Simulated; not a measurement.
## ZrTi2O6: computed properties

Computed with DFT PBE, scalar-relativistic, plane waves, PAW.

Settings: cutoff 420 eV, Γ-centred mesh 12×12×4 on the computed 9-atom cell, Gaussian smearing of 0.02 eV; no spin polarisation.

The structure is relaxed at this level of theory with its symmetry kept, and needn't be the ground state of this composition.

```
Zr Ti O
1.0
     3.51990    0.00000    0.00000
    -1.75995    3.04832    0.00000
     0.00000    0.00000    8.39471
Zr Ti O
1 2 6
Direct
  0.00000 0.00000 0.00000
  0.66667 0.33333 0.34427
  0.33333 0.66667 0.65573
  0.33333 0.66667 0.42039
  0.00000 0.00000 0.73248
  0.66667 0.33333 0.09307
  0.66667 0.33333 0.57961
  0.33333 0.66667 0.90693
  0.00000 0.00000 0.26752
```

**Question.** Formation energy from the elements' standard states (uncorrected)?

**Answer.** -2.928 eV/atom.

**Question.** Kohn–Sham band gap?

**Answer.** 1.57 eV, indirect from M to Γ.

**Question.** Orbital (Löwdin) character of the top 1 eV of the valence band?

**Answer.** O 2p 91 %.

**Question.** Orbital (Löwdin) character of the lowest 1 eV of the conduction band?

**Answer.** Ti 3d 88 %, O 2p 9 %.

**Question.** Electron masses at the edge by direction of the standard setting (m_e; one valley, along these axes only; no spin-orbit coupling)?

**Answer.** x: 3.2, 0.88; y: 3.2, 0.88; z: 1.0, 1.0.

**Question.** Hole masses at the edge by direction of the standard setting (m_e; one valley, along these axes only; no spin-orbit coupling)?

**Answer.** x: 4.3; y: 0.35; z: 0.71.

**Question.** Bader charge by site (e)?

**Answer.** Zr (1 in the cell) 2.62, Ti (2 in the cell) 2.27, O (2 in the cell) -1.12, O (2 in the cell) -1.17, O (2 in the cell) -1.29.

A magnetic start lost its moments in a first run, so spin was left out; other magnetic orders weren't tried.

The cell was found from a structure generator's guess, not taken from experiment. Kohn–Sham gaps at this level usually fall short of measured ones. Löwdin shares on free-atom orbitals overweight diffuse shells in the empty bands.

Wall time of the runs with 9 atoms in the input, where recorded: PBE cell relaxation, 66 s; PBE single point (2 runs), 16 s to 2.5 min each. They ran on one thread of Arm Neoverse V1. Launch command: `dft run input.yaml --threads 1 --pin off --max-ram 2560MiB --backend cpu --events-out ev --progress --plain --runs-dir out`. This isn't a like-for-like benchmark. The hosts were shared, and the program was a development build.
